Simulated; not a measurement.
## Charge transition levels of Al started on a Be site in zincblende BeSe

Supercell of 64 atoms (a = 10.258 Å, b = 10.258 Å, c = 10.258 Å, α = 90.00°, β = 90.00°, γ = 90.00°), the single k point (¼, ¼, ¼) without its symmetry partners, the program with PAW and plane waves, without spin–orbit coupling. Each charge state was relaxed with PBEsol; other functionals are single points on PBEsol atoms; where several starts ran, each row takes the lowest. The valence top and gap of the host come from its small cell on a dense mesh, with the band extrema sought between the mesh points, lined up by the mean potential. Energies hold the monopole and alignment terms (assumed dielectric constant 7) and put the Fermi level at the host's valence top.

PBEsol (host gap 2.47 eV):

```
charge  energy less that of q = +1 (eV)  moment (μB)  nearest atoms to the placed atom or the middle of the vacant sites (Å)
    +1                            0.000  0 (no spin)                                      Se 2.37, Se 2.37, Se 2.37, Se 2.38
    0*                            2.697          1.0                                      Se 2.36, Se 2.36, Se 2.37, Se 2.41
    −1                            5.500  0 (no spin)                                      Se 2.40, Se 2.41, Se 2.41, Be 2.62
```

Task: Where do the PBEsol transition levels lie? A level (q/q′) is [E(q′) − E(q)]/(q − q′).

Result: Among the charges computed, from the valence top: (+1/0) at 2.70 eV (with a starred state), above the gap; (0/−1) at 2.80 eV (with a starred state), above the gap.

HSE06 (host gap 3.44 eV):

| charge | energy less that of q = +1 (eV) | moment (μB) | nearest atoms to the placed atom or the middle of the vacant sites (Å) |
| --- | --- | --- | --- |
| +1 | 0.000 | 0 (no spin) | Se 2.37, Se 2.37, Se 2.37, Se 2.38 |
| −1 | 7.061 | 0 (no spin) | Se 2.40, Se 2.41, Se 2.41, Be 2.62 |

Task: Where do the HSE06 transition levels lie? A level (q/q′) is [E(q′) − E(q)]/(q − q′).

Result: Among the charges computed, from the valence top: (+1/−1) at 3.53 eV, above the gap, across charges that are missing here (it is a level only if those are never the lowest).

* the charge sits partly or wholly in a band of the host, so this cell can't place a level with this state, and a match or miss with it says little.

A level within a few tenths of an eV of an edge may be shallow, or near the edge only because that functional's gap is too small. A cell of this size at one k point can't place a shallow carrier.

By PBEsol the host's top filled band at this k point lies 0.22 eV below the valence top and its lowest empty band 0.59 eV above the conduction edge. A charge in those bands shifts the levels by as much, and the point-charge term doesn't apply to it.

A level outside the gap means that one of its two charge states isn't stable for a Fermi level in the gap, in this cell.

The results are consistent with Al acting as a donor on the Be site. Al brings one valence electron more than Be, and giving it up leaves a closed-shell, Al(III)-like ion bonded to Se. The neutral state doesn't establish a donor depth, nor does the order of the two PBEsol levels settle the sign of the effective electron repulsion.

The negative state is structurally distinct. A Be atom lies 2.62 Å from Al, much closer than cations sit in the ideal lattice, and any fourth Se must be at least as far away, too far for a normal Al–Se bond. This suggests a DX-like distortion, in which a broken Al–Se bond and a new Al–Be interaction help to localise two electrons. Such a state could capture carriers from the donor, but the HSE06 (+1/−1) level at 3.53 eV is too close to the conduction edge to decide whether it does so in n-type material. Effective doping would also depend on Al solubility and compensation by native acceptors, which these energies don't address.

Wall time of the runs: PBEsol relaxation (3 runs, 64 atoms), 3.2 to 11 s each on one NVIDIA GB200 GPU, with 8 threads; PBEsol single point (6 runs), 0.6 to 31 s each on 2 to 7 threads; HSE06 single point (8 runs), 11 s to 6.2 min each on 2 to 8 threads, plus one NVIDIA GB200 GPU for 2 of the runs. They ran on 2 to 8 threads of Arm Neoverse V2 or Intel Xeon at 2.6 GHz (where recorded), plus one NVIDIA GB200 GPU for 5 of the runs. The times give a sense of scale, and aren't a controlled comparison. Some machines were shared, so the times are rough. The program was a development build.
